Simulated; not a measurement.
Method: DFT PBE, scalar-relativistic, plane waves, PAW. Settings: cutoff 420 eV, Γ-centred meshes spaced at most about 0.3 Å⁻¹, and about 0.25 Å⁻¹ or finer for metals (2π included), Gaussian smearing. No spin polarisation.

Each guess is relaxed in cell and atoms at zero pressure, on a coarse mesh first where it starts far from rest and then on a converged one. The steps can't lower the symmetry of the start, but it can rise. Energies are static (0 K, no zero-point motion).

Two unrelaxed guesses for LaO4:

A.

Space group R-3m:H (No. 166). a = 4.419 Å, b = 4.419 Å, c = 14.581 Å, α = 90.00°, β = 90.00°, γ = 120.00°
```tsv
atom	site	symmetry	x	y	z
La	3a	-3m	0.0000	0.0000	0.0000
O	9d	.2/m	0.8333	0.6667	0.1667
O	3b	-3m	0.3333	0.6667	0.1667
```

B.

Space group I4/m (No. 87). a = 5.730 Å, b = 5.730 Å, c = 3.569 Å, α = 90.00°, β = 90.00°, γ = 90.00°
| atom | site | symmetry | x | y | z |
| --- | --- | --- | --- | --- | --- |
| La | 2a | 4/m.. | 0.0000 | 0.0000 | 0.0000 |
| O | 8h | m.. | 0.2000 | 0.6000 | 0.0000 |

Problem. Where do they end, and which end is lower?

Solution. B ends lower, by 0.66 eV/atom. A: R-3m at 16.4 Å³/atom → R-3m at 14.7 Å³/atom; B: I4/m at 11.7 Å³/atom → I4/m at 13.6 Å³/atom. Counting O atoms around La (those within 1.25 times the shortest such distance or 1.15 times the sum of covalent radii; a plus sign parts nearer from farther groups), the end of A has La 6 and the end of B has La 4+8. End of A. Conventional cell: a = 4.625 Å, c = 11.911 Å. Around La lie 6 O at 2.39 Å; O on a site of symmetry 2/m is surrounded by 6 O at 2.31 Å and 2 La at 2.39 Å; O on a site of symmetry -3m is surrounded by 6 O at 2.31 Å (long contacts). End of B. Conventional cell: a = 6.395 Å, c = 3.328 Å. La is surrounded by 4 O at 2.42 Å and 8 O at 2.71 Å; O has 2 O at 1.79 Å, 1 La at 2.42 Å and 2 La at 2.71 Å.

Ends held by symmetry can be saddle points. Neither end is the lowest form computed: that has space group P6/mmm (No. 191) and lies 176 meV/atom below the better end. In I4/m, R-3m an odd number of electrons in the primitive cell allows no gap without spin; a larger cell or a magnetic state could open one. A magnetic state wasn't ruled out in cells without spin, among them I4/m, R-3m. Some types were kept out of the candidates beforehand, so the set may lack a known form.
